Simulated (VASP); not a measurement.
# Ni: nudged elastic band

Ni, slab, 28 atoms in the cell. PBE, nudged elastic band; PAW potentials Ni (PBE set).

Path: a Ni adatom on Ni(100) takes the place of a surface atom, which moves up to the diagonal hollow site; Moving images: 1.

## Input

INCAR.step1:
```
SYSTEM = Ni
PREC = Normal
ENCUT = 300
EDIFF = 1E-6
ISMEAR = 1
SIGMA = 0.1
LREAL = .False.
LASPH = .True.
NELM = 100
ALGO = Normal
LWAVE = .False.
LCHARG = .False.
ISPIN = 2
MAGMOM = 1 1 1 1 1 1 1 1 1 1 1 1 1 1 1 1 1 1 1 1 1 1 1 1 1 1 1 1
LMAXMIX = 4
IBRION = 2
NSW = 100
ISIF = 2
EDIFFG = -0.02
POTIM = 0.5
```

INCAR.step3, as INCAR.step1 but for:
```
- IBRION = 2
- ISIF = 2
- EDIFFG = -0.02
- POTIM = 0.5
+ IBRION = 1
+ POTIM = 0.3
+ EDIFFG = -0.05
+ SPRING = -5
+ IMAGES = 1
```

KPOINTS:
```
k-points
0
Gamma
  2 2 1
```

00/POSCAR:
```
Ni
1.0
    7.3718976224      0.0000000000      0.0000000000
    0.0000000000      7.3718976224      0.0000000000
    0.0000000000      0.0000000000     18.6451458660
Ni
28
Selective dynamics
Direct
    0.0000000000      0.0000000000      0.3217995742  F F F
    0.3333333333      0.0000000000      0.3217995742  F F F
    0.6666666667      0.0000000000      0.3217995742  F F F
    0.0000000000      0.3333333333      0.3217995742  F F F
    0.3333333333      0.3333333333      0.3217995742  F F F
    0.6666666667      0.3333333333      0.3217995742  F F F
    0.0000000000      0.6666666667      0.3217995742  F F F
    0.3333333333      0.6666666667      0.3217995742  F F F
    0.6666666667      0.6666666667      0.3217995742  F F F
    0.1666666667      0.1666666667      0.4148993407  T T T
    0.5000279997      0.1666666667      0.4138841690  T T T
    0.8333053336      0.1666666667      0.4138841690  T T T
    0.1666666667      0.5000279997      0.4138841690  T T T
    0.4996192962      0.4996192962      0.4141712109  T T T
    0.8337140371      0.4996192962      0.4141712109  T T T
    0.1666666667      0.8333053336      0.4138841690  T T T
    0.4996192962      0.8337140371      0.4141712109  T T T
    0.8337140371      0.8337140371      0.4141712109  T T T
    0.9980241738      0.9980241738      0.5087568579  T T T
    0.3353091595      0.9980241738      0.5087568579  T T T
    0.6666666667      0.9994740873      0.5068766620  T T T
    0.9980241738      0.3353091595      0.5087568579  T T T
    0.3353091595      0.3353091595      0.5087568579  T T T
    0.6666666667      0.3338592460      0.5068766620  T T T
    0.9994740873      0.6666666667      0.5068766620  T T T
    0.3338592460      0.6666666667      0.5068766620  T T T
    0.6666666667      0.6666666667      0.5061482033  T T T
    0.1666666667      0.1666666667      0.5920391403  T T T
```

01/POSCAR:
```
Ni
1.0
    7.3718976224      0.0000000000      0.0000000000
    0.0000000000      7.3718976224      0.0000000000
    0.0000000000      0.0000000000     18.6451458660
Ni
28
Selective dynamics
Direct
    0.0000000000      0.0000000000      0.3217995742  F F F
    0.3333333333      0.0000000000      0.3217995742  F F F
    0.6666666667      0.0000000000      0.3217995742  F F F
    0.0000000000      0.3333333333      0.3217995742  F F F
    0.3333333333      0.3333333333      0.3217995742  F F F
    0.6666666667      0.3333333333      0.3217995742  F F F
    0.0000000000      0.6666666667      0.3217995742  F F F
    0.3333333333      0.6666666667      0.3217995742  F F F
    0.6666666667      0.6666666667      0.3217995742  F F F
    0.1668831201      0.1668831201      0.4141568921  T T T
    0.4995871578      0.1671147737      0.4139733208  T T T
    0.8330927671      0.1657261844      0.4128258820  T T T
    0.1671147737      0.4995871578      0.4139733208  T T T
    0.4998196617      0.4998196617      0.4142095131  T T T
    0.8335066660      0.5009693472      0.4128534523  T T T
    0.1657261844      0.8330927671      0.4128258820  T T T
    0.5009693472      0.8335066660      0.4128534523  T T T
    0.8333014035      0.8333014035      0.4134373872  T T T
    0.9962328799      0.9962328799      0.5063555998  T T T
    0.3379031951      0.9910351214      0.5052866009  T T T
    0.6677968209      0.9988987759      0.5066335761  T T T
    0.9910351214      0.3379031951      0.5052866009  T T T
    0.4337305215      0.4337305215      0.5619263853  T T T
    0.6757141870      0.3286548018      0.5052995756  T T T
    0.9988987759      0.6677968209      0.5066335761  T T T
    0.3286548018      0.6757141870      0.5052995756  T T T
    0.6705074822      0.6705074822      0.5064023293  T T T
    0.2328654471      0.2328654471      0.5619898532  T T T
```

02/POSCAR:
```
Ni
1.0
    7.3718976224      0.0000000000      0.0000000000
    0.0000000000      7.3718976224      0.0000000000
    0.0000000000      0.0000000000     18.6451458660
Ni
28
Selective dynamics
Direct
    0.0000000000      0.0000000000      0.3217995742  F F F
    0.3333333333      0.0000000000      0.3217995742  F F F
    0.6666666667      0.0000000000      0.3217995742  F F F
    0.0000000000      0.3333333333      0.3217995742  F F F
    0.3333333333      0.3333333333      0.3217995742  F F F
    0.6666666667      0.3333333333      0.3217995742  F F F
    0.0000000000      0.6666666667      0.3217995742  F F F
    0.3333333333      0.6666666667      0.3217995742  F F F
    0.6666666667      0.6666666667      0.3217995742  F F F
    0.1671130731      0.1671130731      0.4141400913  T T T
    0.5000000000      0.1667097307      0.4139070060  T T T
    0.8328869269      0.1671130731      0.4141400913  T T T
    0.1667097307      0.5000000000      0.4139070060  T T T
    0.5000000000      0.5000000000      0.4149864055  T T T
    0.8332902693      0.5000000000      0.4139070060  T T T
    0.1671130731      0.8328869269      0.4141400913  T T T
    0.5000000000      0.8332902693      0.4139070060  T T T
    0.8328869269      0.8328869269      0.4141400913  T T T
    1.0000000000      1.0000000000      0.5060958605  T T T
    0.3327457582      1.0000000000      0.5068931825  T T T
    0.6672542418      1.0000000000      0.5068931825  T T T
    1.0000000000      0.3327457582      0.5068931825  T T T
    0.5000000000      0.5000000000      0.5919703125  T T T
    0.6687927325      0.3312072675      0.5087909448  T T T
    1.0000000000      0.6672542418      0.5068931825  T T T
    0.3312072675      0.6687927325      0.5087909448  T T T
    0.6687927325      0.6687927325      0.5087909448  T T T
    0.3312072675      0.3312072675      0.5087909448  T T T
```

POSCAR.step1:
```
Ni
1.0
    7.3718976224      0.0000000000      0.0000000000
    0.0000000000      7.3718976224      0.0000000000
    0.0000000000      0.0000000000     18.6451458660
Ni
28
Selective dynamics
Direct
    0.0000000000      0.0000000000      0.3217995742  F F F
    0.3333333333      0.0000000000      0.3217995742  F F F
    0.6666666667      0.0000000000      0.3217995742  F F F
    0.0000000000      0.3333333333      0.3217995742  F F F
    0.3333333333      0.3333333333      0.3217995742  F F F
    0.6666666667      0.3333333333      0.3217995742  F F F
    0.0000000000      0.6666666667      0.3217995742  F F F
    0.3333333333      0.6666666667      0.3217995742  F F F
    0.6666666667      0.6666666667      0.3217995742  F F F
    0.1666666667      0.1666666667      0.4149912792  T T T
    0.5000000000      0.1666666667      0.4149912792  T T T
    0.8333333333      0.1666666667      0.4149912792  T T T
    0.1666666667      0.5000000000      0.4149912792  T T T
    0.5000000000      0.5000000000      0.4149912792  T T T
    0.8333333333      0.5000000000      0.4149912792  T T T
    0.1666666667      0.8333333333      0.4149912792  T T T
    0.5000000000      0.8333333333      0.4149912792  T T T
    0.8333333333      0.8333333333      0.4149912792  T T T
    0.0000000000      0.0000000000      0.5081829841  T T T
    0.3333333333      0.0000000000      0.5081829841  T T T
    0.6666666667      0.0000000000      0.5081829841  T T T
    0.0000000000      0.3333333333      0.5081829841  T T T
    0.3333333333      0.3333333333      0.5081829841  T T T
    0.6666666667      0.3333333333      0.5081829841  T T T
    0.0000000000      0.6666666667      0.5081829841  T T T
    0.3333333333      0.6666666667      0.5081829841  T T T
    0.6666666667      0.6666666667      0.5081829841  T T T
    0.1666666667      0.1666666667      0.5993229964  T T T
```

POSCAR.step2:
```
Ni
1.0
    7.3718976224      0.0000000000      0.0000000000
    0.0000000000      7.3718976224      0.0000000000
    0.0000000000      0.0000000000     18.6451458660
Ni
28
Selective dynamics
Direct
    0.0000000000      0.0000000000      0.3217995742  F F F
    0.3333333333      0.0000000000      0.3217995742  F F F
    0.6666666667      0.0000000000      0.3217995742  F F F
    0.0000000000      0.3333333333      0.3217995742  F F F
    0.3333333333      0.3333333333      0.3217995742  F F F
    0.6666666667      0.3333333333      0.3217995742  F F F
    0.0000000000      0.6666666667      0.3217995742  F F F
    0.3333333333      0.6666666667      0.3217995742  F F F
    0.6666666667      0.6666666667      0.3217995742  F F F
    0.1666666667      0.1666666667      0.4149912792  T T T
    0.5000000000      0.1666666667      0.4149912792  T T T
    0.8333333333      0.1666666667      0.4149912792  T T T
    0.1666666667      0.5000000000      0.4149912792  T T T
    0.5000000000      0.5000000000      0.4149912792  T T T
    0.8333333333      0.5000000000      0.4149912792  T T T
    0.1666666667      0.8333333333      0.4149912792  T T T
    0.5000000000      0.8333333333      0.4149912792  T T T
    0.8333333333      0.8333333333      0.4149912792  T T T
    0.0000000000      0.0000000000      0.5081829841  T T T
    0.3333333333      0.0000000000      0.5081829841  T T T
    0.6666666667      0.0000000000      0.5081829841  T T T
    0.0000000000      0.3333333333      0.5081829841  T T T
    0.5000000000      0.5000000000      0.5993229964  T T T
    0.6666666667      0.3333333333      0.5081829841  T T T
    0.0000000000      0.6666666667      0.5081829841  T T T
    0.3333333333      0.6666666667      0.5081829841  T T T
    0.6666666667      0.6666666667      0.5081829841  T T T
    0.3333333333      0.3333333333      0.5081829841  T T T
```

Commands (each step's output is kept before the next begins):
```
cat potpaw_PBE.64/Ni/POTCAR > POTCAR
cp INCAR.step1 INCAR
cp POSCAR.step1 POSCAR
mpirun -np 8 vasp_std > vasp.out
cp POSCAR.step2 POSCAR
mpirun -np 8 vasp_std > vasp.out
# 00 and 02 hold the relaxed ends; the images between are interpolated (pair-distance (IDPP))
cp INCAR.step3 INCAR
mpirun -np 8 vasp_std > vasp.out
```

## Result

- Barrier (eV): 1.234
- Barrier of the reverse step (eV): 1.235
- Energy of the second end over the first (eV): -0.001
- Top of the path (share of its length): 0.50
- Length of the path (Å): 3.46
- Steps of the band: 9
- Ionic steps, all stages: 44
- Electronic steps, all stages: 991

Energy along the relaxed band:

| Image | Distance along the path (Å) | Energy above the first end (eV) | Slope along the path (eV/Å) | Largest force across the path (eV/Å) |
|---|---|---|---|---|
| 0 | 0.000 | 0.000 | relaxed end |  |
| 1 | 1.730 | 1.234 | 0.005 | 0.040 |
| 2 | 3.461 | -0.001 | relaxed end |  |

The slab is face-centred cubic Ni(100), in-plane cell 7.37 × 7.37 Å, with 2 × 2 k points.

The two ends have the same energy within 0.01 eV.

Limits: the slab is thin and the surface cell small, so the value carries both errors; a single image in the middle can't show two humps with a dip between them, and says nothing of the springs.

VASP 6.6.1 took 3447 s on 8 cores (Intel Xeon 6975P-C (Granite Rapids)), a shared host.
